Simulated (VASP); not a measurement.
# VASP inputs for MgSe (strained zincblende)

INCAR

```
LREAL = .FALSE.
SIGMA = 0.01
NSW = 0
LCHARG = .TRUE.
LELF = .TRUE.
EDIFF = 1E-7
NELM = 120
ISMEAR = 0
PREC = Accurate
NBANDS = 11
LASPH = .TRUE.
IBRION = -1
ENCUT = 520
LWAVE = .FALSE.
METAGGA = R2SCAN
ISIF = 2
ALGO = Normal
```

KPOINTS

```
KPOINTS created by Atomic Simulation Environment
0
Gamma
8 8 8
0 0 0
```

KPOINTS_OPT

```
special points
6
Reciprocal
0.0000000000 0.0000000000 0.0000000000 1
-0.5000000000 -0.5000000000 0.0000000000 1
-0.3750000000 -0.3750000000 0.2500000000 1
-0.3750000000 0.0000000000 0.3750000000 1
0.0000000000 0.0000000000 0.5000000000 1
-0.5000000000 -0.2500000000 0.2500000000 1
```

POSCAR

```
Mg Se
 1.0000000000000000
     0.0000000000000000    3.0330123159000002    3.0330123159000002
     3.0330123159000002    0.0000000000000000    3.0330123159000002
     3.0330123159000002    3.0330123159000002    0.0000000000000000
 Mg  Se
   1   1
Cartesian
  0.0000000000000000  0.0000000000000000  0.0000000000000000
  1.5165061579500001  1.5165061579500001  1.5165061579500001
```

VASP ran with the recommended PBE PAW datasets (8 valence electrons in the cell).

Question: Estimate the main results of this run.

Answer: gap between bands v and c 3.05 eV; least direct gap 3.05 eV; pressure -2.8 GPa.

Band v is the last that the valence electrons fill when counted band by band, and c is the next. Levels in eV from the top of v:

```json
{"point": "Γ", "v−1": "0.00", "v": "0.00", "c": "3.05", "c+1": "7.61"}
{"point": "X", "v−1": "-1.04", "v": "-1.04", "c": "3.93", "c+1": "5.41"}
{"point": "K", "v−1": "-1.79", "v": "-0.82", "c": "4.79", "c+1": "6.80"}
{"point": "L", "v−1": "-0.35", "v": "-0.35", "c": "4.70", "c+1": "7.43"}
{"point": "W", "v−1": "-1.74", "v": "-1.28", "c": "5.61", "c+1": "7.51"}
```

Timing: the r2SCAN single point behind this (2 atoms in its input) took 35 s (wall time) on one MPI rank of Intel Xeon Platinum 8488C. Launch command: `mpirun -np 1 vasp_std`. The host was shared with other jobs.
